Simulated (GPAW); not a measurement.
The system is CuO.

```
Cu O
1.0
     2.55255    0.00000    0.00000
     0.00000    2.55255    0.00000
     0.00000    0.00000    2.55255
Cu O
1 1
Direct
  0.00000 0.00000 0.00000
  0.50000 0.50000 0.50000
```

Measurements of this composition are mostly on another form, of space group No. 15.

Base run:

```yaml
Program: GPAW 26.7.0
Functional: PBE
Potentials_or_basis: PAW data sets generated in the run's folder for this functional
Cutoff: 800 eV
Basis: pw
k_mesh: 8 × 8 × 8
Occupations: fermi-dirac, width 0.05 eV
Spin: no spin polarisation
```

Its results: pressure 22.3 GPa.

Q: The run is repeated on the same cell with these changes: functional from PBE to OLYP. What comes out?

A: Pressure 23.3 GPa.

OLYP binds less tightly than PBE, so the same cell stands under more pressure.

Caveats: so large a pressure means that the cell lies far from this level's equilibrium, or that cutoff or potentials fall short; an odd number of electrons without spin polarisation forces a metal; a magnetic or distorted state may lie lower; the run has no spin polarisation.

Not every run made on this cell is shown here.

Wall-clock times with 2 atoms in the input: OLYP band structure, 45 s; PBE band structure, 58 s. They ran on one thread of Intel Xeon Platinum 8259CL (Skylake/Cascade Lake). The times give a sense of scale, and aren't a controlled comparison. The hosts were shared with other jobs, which can slow a run.
